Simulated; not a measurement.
Level of theory: DFT PBE, scalar-relativistic, plane waves, PAW. Settings: cutoff 420 eV, Γ-centred meshes spaced at most about 0.3 Å⁻¹ (2π included), Gaussian smearing. No spin polarisation.

These are static total energies at zero pressure.

Compare these two cells of Be₂ZnTe₃, each relaxed at this level.

A.

```
CELL_PARAMETERS angstrom
-2.05601 2.05601 8.81640
2.05601 -2.05601 8.81640
2.05601 2.05601 -8.81640
ATOMIC_POSITIONS crystal
Be 0.67120 0.67120 0.00000
Be 0.32880 0.32880 0.00000
Zn 0.00000 0.00000 0.00000
Te 0.59356 0.09356 0.50000
Te 0.25000 0.75000 0.50000
Te 0.90644 0.40644 0.50000
```

B.

```
CELL_PARAMETERS angstrom
4.10987 0.00000 0.00000
-2.05494 3.55925 0.00000
0.00000 0.00000 20.42359
ATOMIC_POSITIONS crystal
Be 0.66667 0.33333 0.17029
Be 0.66667 0.33333 0.82988
Be 0.33333 0.66667 0.32988
Be 0.33333 0.66667 0.67029
Zn 0.66667 0.33333 0.50199
Zn 0.33333 0.66667 0.00199
Te 0.66667 0.33333 0.29114
Te 0.66667 0.33333 0.63180
Te 0.66667 0.33333 0.94990
Te 0.33333 0.66667 0.13180
Te 0.33333 0.66667 0.44990
Te 0.33333 0.66667 0.79114
```

Task: Which would you expect to be lower, and how large is the difference?

Result: A is lower, by 16 meV/atom. A has Be and Zn ordered on zinc blende sites, space group I-4m2 (No. 119), 24.8 Å³/atom and a gap of 1.99 eV on its mesh; B has Be and Zn ordered on wurtzite sites, space group P6_3mc (No. 186), 24.9 Å³/atom and a gap of 1.67 eV. In A, Be is surrounded by 4 Te at 2.47–2.48 Å; around Zn lie 4 Te at 2.64 Å; Te on a site of symmetry 2mm has 2 Be at 2.47 Å and 2 Zn at 2.64 Å; 1 more site not described. In B, Be on its first site has 4 Te at 2.47–2.50 Å; Zn is surrounded by 4 Te at 2.60–2.65 Å; around Te on its first site lie 4 Be at 2.47–2.50 Å; 3 more sites not described. Both come from invented guesses.

Spin–orbit coupling, which can matter for Te, is left out. Kohn–Sham gaps at this level usually fall short of measured ones. The missing spin–orbit coupling can work the other way here. Cells relaxed within their symmetry can be saddle points.
